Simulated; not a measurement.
**TiC/MgO/TiC: conductance against the thickness of the layer**

How fast does the current through TiC/MgO/TiC fall with each added layer? Both electrodes are TiC rock salt(111); the barrier is MgO rock salt(111) (Mg and Mg faces). In the first transport cell, after relaxation, the nearest pair of electrode and barrier is C–Mg at 2.00 Å, along the normal, at the lower face and C–Mg at 2.00 Å, along the normal, at the upper one. All share a net of side 3.033 Å, which strains the lower electrode by -0.9 % and the barrier by +0.9 %, against typed lattice constants near PBE's. The first steps treat the bulk electrodes alone.

Program: an electronic-structure code. Level of theory: PBE DFT, plane waves, PAW files, in the first sound run; inputs show where later runs differ. Results are calculated unless marked as measured.

### 1. Starting point

The structure is trigonal, space group R-3m (No. 166). Conventional cell: a = 3.033 Å, b = 3.033 Å, c = 7.549 Å, α = 90.00°, β = 90.00°, γ = 120.00°. Ti has 6 C at 2.16 Å nearest. Nearest to C lie 6 Ti at 2.16 Å. Farther neighbours are not listed.

Structure file:

```cif
data_structure
_symmetry_space_group_name_H-M 'P 1'
_symmetry_Int_Tables_number 1
_cell_length_a 3.0330
_cell_length_b 3.0330
_cell_length_c 7.5491
_cell_angle_alpha 90.000
_cell_angle_beta 90.000
_cell_angle_gamma 120.000
_cell_volume 60.14
loop_
_atom_site_label
_atom_site_type_symbol
_atom_site_fract_x
_atom_site_fract_y
_atom_site_fract_z
_atom_site_occupancy
Ti1 Ti 0.00000 0.00000 0.00000 1
C2 C 0.33333 0.66667 0.16667 1
Ti3 Ti 0.66667 0.33333 0.33333 1
C4 C 0.00000 0.00000 0.50000 1
Ti5 Ti 0.33333 0.66667 0.66667 1
C6 C 0.66667 0.33333 0.83333 1
```

### 2. The strained electrode

The electrode is held to the junction's net and relaxed along the normal; its spacing is used for the ideal lead layers.

Contents of input.yaml:

```yaml
crystal:
  lattice:
    - [3.033, 0.0, 0.0]
    - [-1.5165, 2.6266550497, 0.0]
    - [0.0, 0.0, 7.5491143216]
  atoms:
    - { symbol: Ti, position: [0.0, 0.0, 0.0] }
    - { symbol: C, position: [0.3333333333, 0.6666666667, 0.1666666667] }
    - { symbol: Ti, position: [0.6666666667, 0.3333333333, 0.3333333333] }
    - { symbol: C, position: [0.0, 0.0, 0.5] }
    - { symbol: Ti, position: [0.3333333333, 0.6666666667, 0.6666666667] }
    - { symbol: C, position: [0.6666666667, 0.3333333333, 0.8333333333] }
kpoints:
  mp_grid: { grid: [12, 12, 4] }
scf:
  occupations: { method: fermi_dirac, width: 0.1 }
  max_iter: 150
hamiltonian:
  xc: pbe
relax:
  f_tol: 0.01
  max_steps: 40
  cell: { fix: [a, b, angles] }
```

Started as:

```
$ dft run input.yaml --threads 4 --pin off --max-ram 12288MiB --backend cpu --events-out ev --progress --plain --runs-dir out
```

Numbers of over 12 decimals in the logs are rounded to 6 here.

Log:

```text
Engine: dft, aarch64-unknown-linux-gnu
Pseudopotentials: kind: paw
Pseudopotential: Ti, paw, valence charge 12, recommended cutoff 420 eV (normal), Ti.paw
Pseudopotential: C, paw, valence charge 4, recommended cutoff 420 eV (normal), C.paw
Functional definition: PBE
  parameter kappa = 0.804
  parameter beta = 0.066725
  exchange = pbe_x(kappa = kappa, mu = beta*pi^2/3)
  correlation = pbe_c(beta = beta)
Crystal: 6 atoms, lattice volume = 60.141 Å³
Basis set: ecut = 420 eV, 1189 PW (Γ), exchange–correlation on 48×48×108 points (8 copies of the dense FFT grid, shifted against one another)
Bands: 30, of which v1, the nominal top of the filled ones, is band 24 counted from 1 (23 counted from 0)
Symmetry: 36 space group operations
Space group: R-3m (ITA 166), of the structure as read, at distance tolerance 3.9e-5 Å
k-points: 69 of 576
Non-local potential: Ti, projectors of the file, l = 0: 3, l = 1: 2, l = 2: 3, l = 3: 1
Non-local potential: C, projectors of the file, l = 0: 2, l = 1: 2, l = 2: 1
PAW form: soft (Blöchl's): semilocal exchange-correlation on the pseudo side does not see the compensation charge
PAW one-centre angular grid: Ti, 590 points (default); XC on 64 Gauss nodes
PAW one-centre angular grid: C, 110 points (default); XC on 64 Gauss nodes
Initial density: superposition of atomic densities (neutral atoms: chi_scale 0, normalization atom), corrected by the library's trained network
Initial wavefunctions: pseudopotential atomic-orbital guess
Functional: x = pbe(κ = 0.804, μ = 0.219515), c = pbe(β = 0.066725)
SCF iter   1: F=—  HF=-8256.811144 eV  |F-HF|=—  |Δ(HF+E_count)|=         —  Δρ=3.74e-3  dr2=6.14e-3  ethr=1.77e-3  ⟨swp⟩=4.0  Hψ=7627  notcnv=0
preconditioner: auto → Kerker (q_TF=auto, 2.628 Å⁻¹)  [metal: Δε(μ)=0.061 eV  Ē_g=6.828 eV  σ=0.100 eV  W_gap=0.15  n_scr=24 (ndim 8)  ℏωp=23.5 eV  f_vac=0.000  D(μ)=0.83/eV (n_scr^D=2)]
SCF iter   2: F=—  HF=-8256.809851 eV  |F-HF|=—  |Δ(HF+E_count)|=   1.29e-3  Δρ=1.77e-3  dr2=9.75e-4  ethr=1.28e-5  ⟨swp⟩=2.0  Hψ=2859  notcnv=0
SCF iter   3: F=—  HF=-8256.809869 eV  |F-HF|=—  |Δ(HF+E_count)|=   1.83e-5  Δρ=5.32e-4  dr2=1.07e-4  ethr=2.03e-6  ⟨swp⟩=2.0  Hψ=2411  notcnv=0
SCF iter   4: F=—  HF=-8256.809867 eV  |F-HF|=—  |Δ(HF+E_count)|=   1.80e-6  Δρ=8.97e-5  dr2=2.99e-6  ethr=2.23e-7  ⟨swp⟩=2.7  Hψ=2898  notcnv=0
SCF iter   5: F=—  HF=-8256.809786 eV  |F-HF|=—  |Δ(HF+E_count)|=   8.10e-5  Δρ=1.56e-5  dr2=8.25e-8  ethr=6.22e-9  ⟨swp⟩=2.2  Hψ=2679  notcnv=0
SCF iter   6: F=-8256.809786 eV  HF=-8256.809786 eV  |F-HF|=1.08e-9  |Δ(HF+E_count)|=   4.65e-8  Δρ=2.23e-6  dr2=1.40e-9  ethr=1.72e-10  ⟨swp⟩=2.3  Hψ=6567  notcnv=0
SCF 1 converged in 6 iterations: F = -8256.809786 eV  dr2 = 1.40e-9
  greatest PAW one-centre occupation: 0.999 electrons in one spin orbital (limit 2), on the Ti atom at site 4 (counted from 0), in its partial waves of l = 0
relax step   1: F+E_penalty+E_count = -8256.80978609 eV  Δ(F+E_penalty+E_count) = +0.000e0 eV  max|allowed force component| = 1.344e-25 eV/Å  Δτ_max = 0.0000 Å  P = +3.743 GPa  Ω = 60.141 Å³  fix = [a, b, alpha, beta, gamma]  reactions: a +5.616, b +5.616 GPa  (6 SCF iters, dr2 threshold 1.00e-7 eV, accepted)
Initial density: handed on by an earlier stage of this run
Initial wavefunctions: pseudopotential atomic-orbital guess (no wavefunctions were taken with the density)
iter 1 solved again at ethr=3.09e-8 eV; its pass at ethr=3.10e-3 eV (dr2=1.48e-5 eV) is discarded
SCF iter   1: F=—  HF=-8256.809855 eV  |F-HF|=—  |Δ(HF+E_count)|=         —  Δρ=2.16e-6  dr2=1.24e-9  ethr=3.09e-8  ⟨swp⟩=3.2  Hψ=12246  notcnv=0
eigensolver tolerance schedule: the retry pair's looser diagonalisation over-reported the residual by 12009.42 of it (diagonalisation noise at 0.14 of the residual, at the tolerance the schedule requests for it); recorded, not acted on — ethr = c·dr2/N_el stays at c = 1.0e-1
preconditioner: auto → Kerker (q_TF=auto, 2.628 Å⁻¹)  [metal: Δε(μ)=0.057 eV  Ē_g=6.850 eV  σ=0.100 eV  W_gap=0.14  n_scr=24 (ndim 8)  ℏωp=23.5 eV  f_vac=0.000  D(μ)=0.81/eV (n_scr^D=2)]
SCF iter   2: F=—  HF=-8256.809786 eV  |F-HF|=—  |Δ(HF+E_count)|=   6.85e-5  Δρ=1.44e-6  dr2=5.38e-10  ethr=2.57e-12  ⟨swp⟩=3.1  Hψ=4231  notcnv=0
SCF iter   3: F=—  HF=-8256.809786 eV  |F-HF|=—  |Δ(HF+E_count)|=  5.98e-10  Δρ=5.52e-7  dr2=1.23e-10  ethr=1.12e-12  ⟨swp⟩=3.0  Hψ=4178  notcnv=0
SCF iter   4: F=-8256.809786 eV  HF=-8256.809786 eV  |F-HF|=1.82e-12  |Δ(HF+E_count)|=  1.82e-12  Δρ=2.48e-7  dr2=1.47e-11  ethr=1.00e-12  ⟨swp⟩=4.0  Hψ=6209  notcnv=0
SCF 2 converged in 4 iterations: F = -8256.809786 eV  dr2 = 1.47e-11
relax step   2: F+E_penalty+E_count = -8256.80978609 eV  Δ(F+E_penalty+E_count) = -2.801e-10 eV  max|allowed force component| = 4.658e-28 eV/Å  Δτ_max = 0.0000 Å  P = +3.743 GPa  Ω = 60.141 Å³  fix = [a, b, alpha, beta, gamma]  reactions: a +5.616, b +5.616 GPa  stress off target by 3.92e-3 GPa on what of the cell is left free  SCF on the basis re-selected at this cell (its energy is not comparable with the rows above)  (4 SCF iters)
basis re-selected at this cell: Δ(F+E_penalty+E_count) = -2.801e-10 eV, ΔP = +0.000 GPa vs the last step (what re-selecting the basis moved, of the pressure what is left beyond the Pulay correction that the steps carried, after the strain that the cell walked since its last selection, with what the two solves' SCF thresholds leave and, on support functions, any second-order correction that the steps lacked; it is no  [...]
SCF converged after 4 iterations
Free energy (F): -8256.809786 eV
Harris-Foulkes:  -8256.809786 eV  (|F-HF|=1.82e-12)
Internal energy: -8256.781257 eV  (E = F + TS)
E sigma→0 (E₀):  -8256.795521 eV
Entropy (-TS):   -0.028529 eV (-4.755 meV/atom)
Fermi energy:    14.932360 eV
--- Per-component energies (eV) ---
  E_band       = -321.516825
  E_kinetic    = 1089.516981
  E_local      = -2302.222071  (includes V_loc(G=0)·N_el)
  E_nonlocal   = 96.076973
  E_hartree    = 937.246271
  E_xc         = -442.994506
  E_vxc        = -553.291112  (∫ρ·V_xc dr)
  E_paw        = -3436.008958  (= ΣΔE_a)
  E_vpaw       = -526.090606  (= ΣTr[D̂ρ^β])
  E_aug_tail   = 0.000461  (compensation charges beyond the density's cutoff)
  E_ewald      = -4198.396408
  E_smearing   = -0.028529  (= −TS)
  E_closure    = 0.000000  (closes the sum)
  Σ components = -8256.809786   (vs F -8256.809786, Δ=0.00e0)
--- Forces (eV/Å), atoms counted from 1 ---
  atom   1  Ti    -0.00000000     0.00000000     0.00000000
  atom   2  C      0.00000000    -0.00000000     0.00000000
  atom   3  Ti    -0.00000000     0.00000000     0.00000000
  atom   4  C     -0.00000000     0.00000000     0.00000000
  atom   5  Ti    -0.00000000    -0.00000000     0.00000000
  atom   6  C      0.00000000    -0.00000000     0.00000000
  max |Σ_I F_I| component: 6.30e-28 eV/Å
--- Stress (GPa, compression-positive) ---
        5.616378      -0.000000      -0.000000
       -0.000000       5.616378      -0.000000
       -0.000000      -0.000000      -0.003922
  P = ⅓ Tr σ = 3.7429 GPa (37.429 kbar)
--- Relaxed structure (1 steps of the walk, 1 accepted, 1 SCFs on fresh bases) ---
  F+E_penalty+E_count = -8256.80978609 eV   max|allowed force component| = 4.658e-28 eV/Å   (the final SCF, on the basis selected at the relaxed cell)
  cell:  # Å, volume = 60.1411 Å³
    - [3.033000, 0.0, 0.0]
    - [-1.516500, 2.626655, 0.0]
    - [0.0, 0.0, 7.5491143216]
  atoms:
    - { symbol: Ti, position: [0.0, 0.0, 0.0] }
    - { symbol: C, position: [0.333333, 0.666667, 0.166667] }
    - { symbol: Ti, position: [0.666667, 0.333333, 0.333333] }
    - { symbol: C, position: [0.0, 0.0, 0.500000] }
    - { symbol: Ti, position: [0.333333, 0.666667, 0.666667] }
    - { symbol: C, position: [0.666667, 0.333333, 0.833333] }
```

It took 2.6 s on 4 threads of Arm Neoverse V2, shared host; peak memory 0.43 GiB; 9.4 s of CPU time.

Little changed from the start: no atom moved by 0.005 Å and no cell edge by 0.1 %.

Numbers from this step:

```yaml
free_energy: -8256.8098 eV
fermi_energy: 14.93 eV
pressure: 3.743 GPa
```

(Continued in part 2 of 7.)

[Logs are printed without paths, hosts, clocks, repeated set-up lines and the standing remarks that a program may print on its own settings, such as how far it seeks lower states.]

[Hosts, paths, dates, database ids (printed as entryN), source tags and the programs' standing remarks are cut or masked in the printed files.]
